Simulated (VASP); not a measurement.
Ti2AlC: relaxation of cell and atoms with PBE+D3(BJ)

The system is Ti2AlC.

```
Ti Al C
1.0
     3.04000    0.00000    0.00000
    -1.52000    2.63272    0.00000
     0.00000    0.00000   13.59000
Ti Al C
4 2 2
Direct
  0.33333 0.66667 0.08400
  0.66667 0.33333 0.91600
  0.66667 0.33333 0.58400
  0.33333 0.66667 0.41600
  0.33333 0.66667 0.75000
  0.66667 0.33333 0.25000
  0.00000 0.00000 0.00000
  0.00000 0.00000 0.50000
```

The cell was built by a generator and needn't be a form met in nature.

```json
{
 "Program": "VASP 6.6.1",
 "Task": "relaxation of cell and atoms",
 "Functional": "PBE",
 "Dispersion": "D3(BJ)",
 "Potentials or basis": "VASP PAW PBE potentials, release 64 (Ti_sv, Al, C)",
 "Cutoff": "600 eV",
 "k mesh": "16 × 16 × 4",
 "Occupations": "methfessel-paxton, width 0.2 eV",
 "Spin": "no spin polarisation",
 "Further INCAR settings": "ALGO = Fast; EDIFF = 1e-06; IBRION = 2; EDIFFG = -0.01; NSW = 40; ISIF = 3"
}
```

The relaxed volume is 13.47 Å³/atom. The relaxed cell is a = 3.030 Å, b = 3.030 Å, c = 13.558 Å, α = 90.00°, β = 90.00°, γ = 120.00°. The space group after relaxing (to 0.05 Å) is P6_3/mmc (No. 194), the energy gained by relaxing is 0.6 meV/atom and the ionic steps are 7. The pressure after relaxing is 0.0 GPa and the largest force after relaxing is 0.006 eV/Å. The band gap on the k mesh is none (metal or under the smearing width) and the dispersion energy per atom is -0.450 eV.

Forces in eV/Å, atoms in the order of the input:
```
Ti   0.000  0.000 -0.006
Ti   0.000  0.000  0.006
Ti   0.000  0.000 -0.006
Ti   0.000  0.000  0.006
Al   0.000  0.000  0.000
Al   0.000  0.000  0.000
C    0.000  0.000  0.000
C    0.000  0.000  0.000
```

Step by step:
```csv
step,energy change (eV),largest force (eV/Å),pressure (GPa),volume (Å³)
1,0.0000,0.0915,-1.11,108.77
2,-0.0028,0.1069,0.93,107.29
3,-0.0040,0.1019,0.21,107.81
4,-0.0047,0.0335,-0.10,107.79
5,-0.0048,0.0050,-0.01,107.80
6,-0.0048,0.0006,-0.02,107.80
7,-0.0049,0.0064,0.00,107.78
```

Final structure:
```xyz
8
Lattice="3.0297 0.0000 0.0000 -1.5149 2.6238 0.0000 0.0000 0.0000 13.5578" Properties=species:S:1:pos:R:3 pbc="T T T"
Ti    0.0000    1.7492    1.1461
Ti    1.5149    0.8746   12.4117
Ti    1.5149    0.8746    7.9250
Ti    0.0000    1.7492    5.6328
Al    0.0000    1.7492   10.1683
Al    1.5149    0.8746    3.3894
C     0.0000    0.0000   13.5578
C     0.0000    0.0000    6.7789
```

Levels at points of the mesh, in eV from the Fermi level:
```
           k point  band 28  band 29  band 30  band 31  band 32  band 33  band 34  band 35  band 36  band 37
(0.00, 0.00, 0.00)    -1.30     0.35     0.70     0.97     0.97     0.99     0.99     1.87     1.87     1.92
(0.50, 0.00, 0.00)    -2.16    -1.30    -1.27    -0.72    -0.71     1.71     2.21     2.26     2.51     2.97
(0.00, 0.00, 0.50)    -1.76     0.56     0.56     0.98     0.98     0.98     0.98     1.90     1.90     1.90
(0.50, 0.00, 0.50)    -2.36    -1.28    -1.28    -0.72    -0.72     1.98     1.98     2.37     2.37     3.11
```

Wall time 6.6 min on 8 MPI ranks on Intel(R) Xeon(R) Platinum 8559C (Emerald Rapids) (shared host), peak memory 0.56 GiB a rank.

Caveat: pairwise dispersion overbinds metals, which lowers pressure and volume.
